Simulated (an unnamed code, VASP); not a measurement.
# Cross-check of HfZnO3 between VASP and the unnamed code, part 3 of 3

Aim: how closely do two programs agree when they are given the same cell, functional and k mesh? The cell is generated by rule, not measured, and may not be a known phase. The cell is taken from a series of runs on this material, whose earlier steps may have relaxed, scaled, displaced or heated it; both programs get it as it stands.

VASP 6.6.1 and the unnamed code.

So far. Step 6 (unnamed code: single point, PBEsol, pair 2): The run ends at a pressure of -0.89 GPa, with forces up to 0.92 eV/Å.

### Step 7. VASP: single point, PBEsol, pair 2

Level of this step: PBEsol; plane waves and PAW (Zn, Hf_pv, O); invented cell (VASP).

The same cell, functional, mesh and smearing now go to VASP, with its own data sets.

File INCAR:

```
SYSTEM = HfZnO3
PREC = Accurate
ENCUT = 600
EDIFF = 1E-06
NELM = 120
ISMEAR = 1
SIGMA = 0.2
LREAL = .FALSE.
ALGO = Normal
GGA = PS
NBANDS = 100
LASPH = .TRUE.
LORBIT = 11
LWAVE = .FALSE.
LCHARG = .FALSE.
ISIF = 2
GGA_COMPAT = .FALSE.
KPAR = 4
```

File POSCAR:

```
HfZnO3
1.0
    0.0000000000     -4.0471878570     -4.0471878570
    0.0000000000     -4.0471878570      4.0471878570
   -8.0943757141     -4.0471878570      0.0000000000
Zn Hf O
4 4 12
Direct
    0.2500000000      0.2500000000      0.5000000000
    0.7500000000      0.7500000000      0.5000000000
    0.0000000000      0.0000000000      0.0000000000
    0.5000000000      0.5000000000      0.0000000000
    0.3750000000      0.8750000000      0.2500000000
    0.8750000000      0.3750000000      0.2500000000
    0.1250000000      0.6250000000      0.7500000000
    0.6250000000      0.1250000000      0.7500000000
    0.6077040398      0.6077040398      0.2500000000
    0.1422959602      0.1422959602      0.2500000000
    0.3922959602      0.3922959602      0.7500000000
    0.8577040398      0.8577040398      0.7500000000
    0.6422959602      0.1077040398      0.2500000000
    0.1077040398      0.6422959602      0.2500000000
    0.3577040398      0.8922959602      0.7500000000
    0.8922959602      0.3577040398      0.7500000000
    0.5000000000      0.0000000000      0.0000000000
    0.0000000000      0.5000000000      0.0000000000
    0.2500000000      0.7500000000      0.5000000000
    0.7500000000      0.2500000000      0.5000000000
```

File KPOINTS:

```
Automatic mesh
0
Gamma
8 8 8
0 0 0
```

The projector-augmented-wave data sets are Zn, Hf_pv and O (PBE family, release 64).

Command:

```
> mpirun -np 4 vasp_std
```

Numbers of over 12 decimals in the logs are rounded to 6 here.

The log of the run:

```text
[banner, memory and clock lines left out]
running    4 mpi-ranks, on    1 nodes
[...]
[... a notice as in an earlier step ...]

 [... a notice as in an earlier step ...]

 LDA part: xc-table for (Slater+PW92), standard interpolation
 POSCAR, INCAR and KPOINTS ok, starting setup
[...]
entering main loop
       N       E                     dE             d eps       ncg     rms          rms(c)
DAV:   1     0.209587265953E+04    0.20959E+04   -0.81635E+04 11800   0.207E+03
DAV:   2     0.214571969626E+03   -0.18813E+04   -0.17668E+04 12360   0.569E+02
DAV:   3    -0.156271794838E+03   -0.37084E+03   -0.34562E+03 13156   0.222E+02
DAV:   4    -0.184195616649E+03   -0.27924E+02   -0.27628E+02 13468   0.645E+01
[...]
DAV:  14    -0.151818265801E+03   -0.38684E-05   -0.14043E-04 13328   0.456E-02    0.351E-02
DAV:  15    -0.151818265318E+03    0.48321E-06   -0.11154E-05 14472   0.157E-02    0.117E-02
DAV:  16    -0.151818266192E+03   -0.87410E-06   -0.55239E-06 13056   0.147E-02
   1 F= -.15181827E+03 E0= -.15182368E+03  d E =0.162457E-01
```

Parts of OUTCAR (step 7):

```text
  Total       -5.0135129     -4.2233731     -4.2233731      0.0000000      0.0000000      0.0000000
  in kB      -30.2923269    -25.5181949    -25.5181949      0.0000000      0.0000000      0.0000000
  external PRESSURE =     -27.1095723 kB  Pullay stress =       0.0000000 kB

 POSITION                                       TOTAL-FORCE (eV/Angst)
 -----------------------------------------------------------------------------------
     -4.04719     -4.04719      0.00000        -0.000000     -0.000000     -0.000000
     -4.04719     -8.09438      0.00000        -0.000000     -0.000000     -0.000000
      0.00000      0.00000      0.00000         0.000000     -0.000000     -0.000000
      0.00000     -4.04719      0.00000         0.000000     -0.000000     -0.000000
     -2.02359     -6.07078      2.02359        -0.006675     -0.000000     -0.000000
     -2.02359     -6.07078     -2.02359        -0.006675     -0.000000     -0.000000
     -6.07078     -6.07078      2.02359         0.006675     -0.000000     -0.000000
     -6.07078     -6.07078     -2.02359         0.006675     -0.000000     -0.000000
     -2.02359     -5.93078      0.00000         0.001826      0.890862     -0.000000
     -2.02359     -2.16359      0.00000         0.001826     -0.890862     -0.000000
     -6.07078     -6.21078      0.00000        -0.001826     -0.890862     -0.000000
     -6.07078     -9.97797      0.00000        -0.001826      0.890862     -0.000000
     -2.02359     -4.04719     -2.16359         0.001826     -0.000000     -0.890862
     -2.02359     -4.04719      2.16359         0.001826      0.000000      0.890862
[...]
-----------------------------------------------------------------------------------
    total drift:                                0.000000     -0.000000     -0.000000

  FREE ENERGIE OF THE ION-ELECTRON SYSTEM (eV)
  ---------------------------------------------------
  free  energy   TOTEN  =      -151.8182661920 eV

  energy  without entropy=     -151.8345119148  energy(sigma->0) =     -151.82368143

[... 2 parts as in an earlier step ...]

[... 1 further part left out ...]
[key lines of the parts left out:]
E-fermi :   1.4099
```

The run ends at a pressure of -2.71 GPa, with forces up to 0.89 eV/Å.

### Step 8. Comparison

What differs besides the data sets and the points named for the pairs above, as far as they apply: the data sets hold 224 valence electrons in the unnamed code (on its PAW soft_1 files) and 160 in VASP. Total energies have different zeros and are not compared.

Both answers:

```csv
quantity,unnamed code,VASP,difference
pressure (GPa),-0.89,-2.71,+1.82
```

Forces on 7 of the 20 atoms, those with the largest forces and the largest differences (eV/Å; atoms numbered as in POSCAR):

| atom | unnamed code x, y, z | VASP x, y, z |
| --- | --- | --- |
| O9 | 0.002, 0.917, 0.000 | 0.002, 0.891, 0.000 |
| O10 | 0.002, -0.917, 0.000 | 0.002, -0.891, 0.000 |
| O12 | -0.002, 0.917, 0.000 | -0.002, 0.891, 0.000 |
| O13 | 0.002, 0.000, -0.917 | 0.002, 0.000, -0.891 |
| O14 | 0.002, 0.000, 0.917 | 0.002, 0.000, 0.891 |
| O15 | -0.002, 0.000, 0.917 | -0.002, 0.000, 0.891 |
| O16 | -0.002, 0.000, -0.917 | -0.002, 0.000, -0.891 |

The forces differ by 9.7 meV/Å r.m.s., which is 3.0 % of the r.m.s. force of 0.325 eV/Å (both taken over all components).

### Step 9. What came out

| Property | Result |
| --- | --- |
| difference in pressure (single point, PBEsol, pair 1) | 1.8 GPa |
| r.m.s. force difference (single point, PBEsol, pair 1) | 6.1 meV/Å |
| difference in pressure (single point, PBEsol, pair 2) | 1.8 GPa |
| r.m.s. force difference (single point, PBEsol, pair 2) | 3.0 % of the r.m.s. force |

In words: The difference in pressure is 1.8 GPa (single point, PBEsol, pair 2), beyond the 1 GPa picked in this series as the mark of a large difference. The data sets hold unlike numbers of valence electrons (224 in the unnamed code and 160 in VASP), so part of the differences may come from the potentials. Single point, PBEsol, pair 1, VASP with the data sets Zn_sv_GW, Hf_sv and O: r.m.s. force difference goes from 6.1 to 3.9 meV/Å. What causes the difference of the single point, PBEsol, pair 2 pair stays open here. How closely two codes agree says nothing of how well the functional describes the real material.

[Lines on the potential files, build, host, timing and source positions are cut from VASP's logs without a mark.]

[Logs are printed without paths, hosts, clocks, repeated set-up lines and the standing remarks that a program may print on its own settings, such as how far it seeks lower states.]

[Hosts, paths, dates, database ids (printed as entryN), source tags and the programs' standing remarks are cut or masked in the printed files.]

[VASP runs that did not converge can be left out without a line of their own.]
